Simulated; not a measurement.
Input

```yaml
crystal:
  lattice:
    - [3.6599249768, 0.0, 0.0]
    - [-1.8299624884, 3.1695880058, 0.0]
    - [0.0, 0.0, 11.5944552108]
  atoms:
    - { symbol: Hg, position: [0.0, 1.0, 0.0] }
    - { symbol: Hg, position: [0.0, 1.0, 0.5] }
    - { symbol: Hg, position: [0.3333333333, 0.6666666667, 0.25] }
    - { symbol: Hg, position: [0.6666666667, 0.3333333333, 0.75] }
hamiltonian:
  xc: pbe
  pseudopotentials:
    kind: paw
    paw:
      Hg: "pseudopotentials/Hg.paw"
basis:
  ecutwfc: 420
  fft_grid_basis: typed
kpoints:
  mp_grid: { grid: [12, 12, 4], shift: [0, 0, 0] }
magnetization:
  spin_polarized: false
scf:
  occupations: { method: fermi_dirac, width: 0.1 }
  lower_state_search: "off"
output:
  stress: true
```

and its output:

```
Engine: dft, x86_64-unknown-linux-gnu
Pseudopotentials: kind: paw
Pseudopotential: Hg, paw, valence charge 20, recommended cutoff 420 eV (normal) 
Functional definition: PBE
  parameter kappa = 0.804
  parameter beta = 0.06672455060314922
  exchange = pbe_x(kappa = kappa, mu = beta*pi^2/3)
  correlation = pbe_c(beta = beta)
Crystal: 4 atoms, lattice volume = 134.501 Å³
Basis set: ecut = 420 eV, 2595 PW (Γ)
Bands: 46, of which v1, the nominal top of the filled ones, is band 40 counted from 1 (39 counted from 0)
Symmetry: 24 space group operations
Space group: P63/mmc (ITA 194), of the structure as read, at distance tolerance 5.1e-5 Å
k-points: 57 of 576
Non-local potential: Hg, projectors of the file, l = 0: 3, l = 1: 2, l = 2: 2, l = 3: 1
PAW form: soft (Blöchl's): semilocal exchange-correlation on the pseudo side does not see the compensation charge
PAW one-centre angular grid: Hg, 590 points (default); XC on 64 Gauss nodes
Initial density: superposition of atomic densities (neutral atoms: chi_scale 0, normalization atom), corrected by the library's trained network
Initial wavefunctions: pseudopotential atomic-orbital guess
Functional: x = pbe(κ = 0.804, μ = 0.2195149727645171), c = pbe(β = 0.06672455060314922)
SCF iter   1: F=—  HF=-55253.810462 eV  |F-HF|=—  |Δ(HF+E_count)|=         —  Δρ=1.50e-3  dr2=3.86e-3  ethr=1.77e-3  ⟨swp⟩=6.3  Hψ=8928  notcnv=0  defer=4
SCF iter   2: F=—  HF=-55253.812676 eV  |F-HF|=—  |Δ(HF+E_count)|=   2.21e-3  Δρ=8.28e-4  dr2=1.24e-3  ethr=4.82e-6  ⟨swp⟩=2.1  Hψ=4319  notcnv=0  defer=5
SCF iter   3: F=—  HF=-55253.812691 eV  |F-HF|=—  |Δ(HF+E_count)|=   1.52e-5  Δρ=2.23e-4  dr2=7.34e-5  ethr=1.55e-6  ⟨swp⟩=2.0  Hψ=3934  notcnv=0  defer=5
SCF iter   4: F=—  HF=-55253.812755 eV  |F-HF|=—  |Δ(HF+E_count)|=   6.37e-5  Δρ=3.64e-5  dr2=1.67e-6  ethr=9.17e-8  ⟨swp⟩=2.0  Hψ=3968  notcnv=0  defer=5
SCF iter   5: F=—  HF=-55253.812759 eV  |F-HF|=—  |Δ(HF+E_count)|=   4.89e-6  Δρ=1.21e-5  dr2=2.24e-7  ethr=2.08e-9  ⟨swp⟩=2.0  Hψ=3977  notcnv=0  defer=5
SCF iter   6: F=-55253.812760 eV  HF=-55253.812760 eV  |F-HF|=4.09e-8  |Δ(HF+E_count)|=   4.82e-7  Δρ=5.44e-6  dr2=3.99e-8  ethr=1.25e-10  ⟨swp⟩=4.1  Hψ=8673  notcnv=0
SCF 1 converged in 6 iterations: F = -55253.812760 eV  dr2 = 3.99e-8
SCF converged after 6 iterations
Free energy (F): -55253.812760 eV
Harris-Foulkes:  -55253.812760 eV  (|F-HF|=4.09e-8)
Internal energy: -55253.810652 eV  (E = F + TS)
E sigma→0 (E₀):  -55253.811706 eV
Entropy (-TS):   -0.002108 eV (-0.527 meV/atom)
Fermi energy:    8.598420 eV
--- Per-component energies (eV) ---
  E_band       = -1959.921135
  E_kinetic    = 2419.429250
  E_local      = -12143.578654  (includes V_loc(G=0)·N_el)
  E_nonlocal   = 291.819120
  E_hartree    = 5149.877528
  E_xc         = -880.304940
  E_vxc        = -1046.485674  (∫ρ·V_xc dr)
  E_paw        = -39784.173670  (= ΣΔE_a)
  E_vpaw       = -1780.854919  (= ΣTr[D̂ρ^β])
  E_aug_tail   = 0.003672  (compensation charges beyond the density's cutoff)
  E_ewald      = -10306.882957
  E_smearing   = -0.002108  (= −TS)
  E_closure    = -0.000000  (closes the sum)
  Σ components = -55253.812760   (vs F -55253.812760, Δ=0.00e0)
--- Stress (GPa, compression-positive) ---
       -0.399441       0.000000       0.000000
       -0.000000      -0.399441       0.000000
        0.000000       0.000000      -0.472439
  P = ⅓ Tr σ = -0.4238 GPa (-4.238 kbar)
```

Command:

```sh
dft run input.yaml --threads 1 --pin off --max-ram 3584MiB --backend cpu --events-out ev --progress --plain --runs-dir out
```

On 1 thread of Intel(R) Xeon(R) Platinum 8259CL CPU @ 2.50GHz (Skylake/Cascade Lake) (shared host) this took about 16 s of wall time and 16 s of CPU time.
